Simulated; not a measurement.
This is a single-point calculation with the program on Al3BAs4 as one 8-atom ordering (I-42m) on the zincblende lattice; the level of theory is r2SCAN. Cell and atoms come from a relaxation with r2SCAN.

Input file:
```yaml
crystal:
  lattice:
    - [-2.7365924551, 2.7365924551, 5.4321687324]
    - [2.7365924551, -2.7365924551, 5.4321687324]
    - [2.7365924551, 2.7365924551, -5.4321687324]
  atoms:
    - { symbol: B, position: [0.0, 0.0, 0.0] }
    - { symbol: As, position: [0.3368458421, 0.3368458421, 0.4433804856] }
    - { symbol: Al, position: [0.75, 0.25, 0.5] }
    - { symbol: As, position: [0.1065346435, 0.6631541579, 0.0] }
    - { symbol: Al, position: [0.5, 0.5, 0.0] }
    - { symbol: As, position: [0.8934653565, 0.8934653565, 0.5566195144] }
    - { symbol: Al, position: [0.25, 0.75, 0.5] }
    - { symbol: As, position: [0.6631541579, 0.1065346435, 0.0] }
kpoints:
  mp_grid: { grid: [6, 6, 6] }
  band_path:
    path:
      - [0.0, 0.0, 0.0]
      - [0.0, 0.0, 0.5]
      - [0.25, 0.25, 0.25]
      - [0.0, 0.5, 0.0]
      - [0.5, 0.5, -0.5]
      - [0.3134473893, 0.6865526107, -0.3134473893]
      - [-0.3134473893, 0.3134473893, 0.3134473893]
      - [-0.1268947785, 0.1268947785, 0.5]
      - [0.5, 0.5, -0.1268947785]
    npoints: 1
hamiltonian:
  xc: r2scan
scf:
  occupations: { method: fixed }
  n_extra_bands: 6
output:
  forces: true
  stress: true
  eigenvalues: true
```

Command: `dft run input.yaml --threads 4 --pin off --max-ram 6451MiB --backend cpu --events-out ev --progress --plain --runs-dir out`. Wall time 11 s on 4 threads of Arm Neoverse V2, with other jobs on the host, load about 0.4 per core; peak host memory 0.97 GiB.

Abridged output:
```
Functional definition: r2SCAN
Crystal: 8 atoms, lattice volume = 162.725 Å³
Basis set: ecut = 500 eV, 4127 PW (Γ)
Bands: 42, of which v1, the nominal top of the filled ones, is band 36 counted from 1 (35 counted from 0)
Symmetry: 8 space group operations
Space group: I-42m (ITA 121)
k-points: 30 of 216 (time reversal used)
preconditioner: auto → Resta (q_TF=auto, 2.382 Å⁻¹)  ε∞=4.4  [insulator: Δε(μ)=1.375 eV  ℏωp=16.5 eV]
Free energy (F): -21239.253388 eV
Fermi energy:    7.196911 eV
--- Forces (eV/Å), atoms counted from 1 ---
  atom   1  B       0.00000      0.00000      0.00000
  atom   2  As      0.00000      0.00000    -0.00253
  atom   3  Al      0.00000      0.00000      0.00000
  atom   4  As     0.00000      0.00000      0.00253
  atom   5  Al      0.00000      0.00000      0.00000
  atom   6  As     0.00000     0.00000    -0.00253
  atom   7  Al      0.00000      0.00000      0.00000
  atom   8  As      0.00000     0.00000      0.00253
--- Stress (GPa, compression-positive) ---
        0.002795       0.000000       0.000000
        0.000000       0.002795       0.000000
        0.000000       0.000000      -0.020408
  P = ⅓ Tr σ = -0.0049 GPa (-0.049 kbar)
--- Band table (eV; the first three rows and the last of 30) ---
  k-point 0: bands = […, 3.4075, 4.7188, 4.7188, 7.0951, 7.1969, 7.1969, 8.5659, 9.1221, 10.2718, 10.9920, …]
  k-point 1: bands = […, 4.1802, 4.6994, 5.0995, 5.6584, 6.4673, 7.0978, 9.0219, 10.4949, 10.7703, 10.9581, …]
  k-point 2: bands = […, 4.8829, 5.1627, 5.2158, 5.5860, 5.9066, 6.7342, 9.5579, 10.3824, 10.9941, 11.2201, …]
  k-point 29: bands = […, 4.4227, 4.7907, 5.3607, 5.3607, 5.8657, 5.8657, 8.8906, 8.8906, 9.2663, 9.6988, …]
```

The rows of the band table are 0: (0, 0, 0) = Γ, 1: (0, 0, 1/6), 2: (0, 0, 1/3), 29: (-1/2, -1/2, -1/2) = M.

The file bands.tsv (bands near the Fermi energy, numbered from 0, rounded):
```tsv
# k_distance	band_31	band_32	band_33	band_34	band_35	band_36	band_37	band_38	band_39
# fermi_ev = 7.196911
# [0, 0, 0] at k_distance = 0.000000
# [0, 0, 0.5] at k_distance = 0.811755
# [0.25, 0.25, 0.25] at k_distance = 1.100920
# [0, 0.5, 0] at k_distance = 1.674917
# [0.5, 0.5, -0.5] at k_distance = 2.317638
# [0.3134473893, 0.6865526107, -0.3134473893] at k_distance = 2.745960
# [-0.3134473893, 0.3134473893, 0.3134473893] at k_distance = 3.393534
# [-0.1268947785, 0.1268947785, 0.5] at k_distance = 3.821856
# [0.5, 0.5, -0.1268947785] at k_distance = 4.469430
# levels_relative_to = fermi_ev
0.000	-2.478	-2.478	-0.102	0.000	0.000	1.369	1.925	3.075	3.795
0.812	-1.394	-1.273	-0.982	-0.875	-0.724	1.738	2.876	3.146	4.069
1.101	-2.274	-1.354	-1.354	-0.974	-0.735	2.322	2.674	3.879	3.879
1.675	-2.258	-2.087	-2.005	-1.298	-1.112	3.175	3.552	3.980	3.997
2.318	-2.406	-1.836	-1.836	-1.331	-1.331	1.694	1.694	2.069	2.502
2.746	-2.884	-2.056	-1.959	-1.185	-0.865	2.007	3.305	3.668	3.993
3.394	-2.884	-2.056	-1.959	-1.185	-0.865	2.007	3.305	3.668	3.993
3.822	-1.592	-1.433	-1.391	-1.076	-0.866	2.081	3.269	3.691	4.164
4.469	-1.592	-1.433	-1.391	-1.076	-0.866	2.081	3.269	3.691	4.164
```
In order the rows are Γ, X, P, N, M, S, S₀, R, G.

With r2SCAN the gap is 1.37 eV and direct, at Γ. The mean stress is close to zero (0.00 GPa).

Values at 0 K without nuclear motion; spin polarisation is off, and the phase may be a hypothetical one.

The runs are scalar-relativistic, without spin-orbit coupling.
